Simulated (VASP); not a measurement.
Set up this calculation in VASP 6.6.1, as the native input.

* Task: work function
* Functional: LDA
* Potentials or basis: VASP PAW LDA potentials, release 64 (Ga_d, As)
* Cutoff: 520 eV
* k mesh: 8 × 6 × 1
* Occupations: gaussian, width 0.02 eV
* Spin: no spin polarisation
* Further INCAR settings: ALGO = Normal; EDIFF = 1e-06

The structure of GaAs lies in POSCAR:

```
GaAs
1.0
    3.9972750000      0.0000000000      0.0000000000
    0.0000000000      5.6530000000      0.0000000000
    0.0000000000      0.0000000000     29.9890990000
Ga As
9 9
Direct
    0.0000000000      0.0609150000      0.2415840000
    0.5000000000      0.4830540000      0.2915810000
    0.0000000000      0.9880420000      0.3645660000
    0.5000000000      0.4851110000      0.4312580000
    0.0000000000      0.9865730000      0.5000000000
    0.5000000000      0.4851110000      0.5687420000
    0.0000000000      0.9880420000      0.6354340000
    0.5000000000      0.4830540000      0.7084190000
    0.0000000000      0.0609150000      0.7584160000
    0.5000000000      0.2743380000      0.2177580000
    0.0000000000      0.7388010000      0.2960350000
    0.5000000000      0.2431580000      0.3622300000
    0.0000000000      0.7384800000      0.4321410000
    0.5000000000      0.2396270000      0.5000000000
    0.0000000000      0.7384800000      0.5678590000
    0.5000000000      0.2431580000      0.6377700000
    0.0000000000      0.7388010000      0.7039650000
    0.5000000000      0.2743380000      0.7822420000
```

These files were run (other wordings do the same):

INCAR

```
ALGO = Normal
EDIFF = 1E-6
ENCUT = 520
ISIF = 2
ISMEAR = 0
LASPH = T
LCHARG = T
LELF = T
LREAL = F
LVACPOTAV = T
LVHAR = T
LWAVE = F
NELM = 60
PREC = Accurate
SIGMA = 0.02
```

KPOINTS

```
k-points
0
Gamma
  8 6 1
```

Potentials or basis: VASP PAW LDA potentials, release 64 (Ga_d, As).

Launch:

```console
$ cat potpaw_LDA.64/Ga_d/POTCAR potpaw_LDA.64/As/POTCAR > POTCAR
$ mpirun -np 1 vasp_std > vasp.out
```

It gave:

- Largest force: 0.523 eV/Å
- Band gap on the k mesh: 0.58 eV, direct

Wall time 62 min on 1 thread of Intel(R) Xeon(R) Platinum 8488C (Sapphire Rapids) (shared host), peak memory 1 GiB.
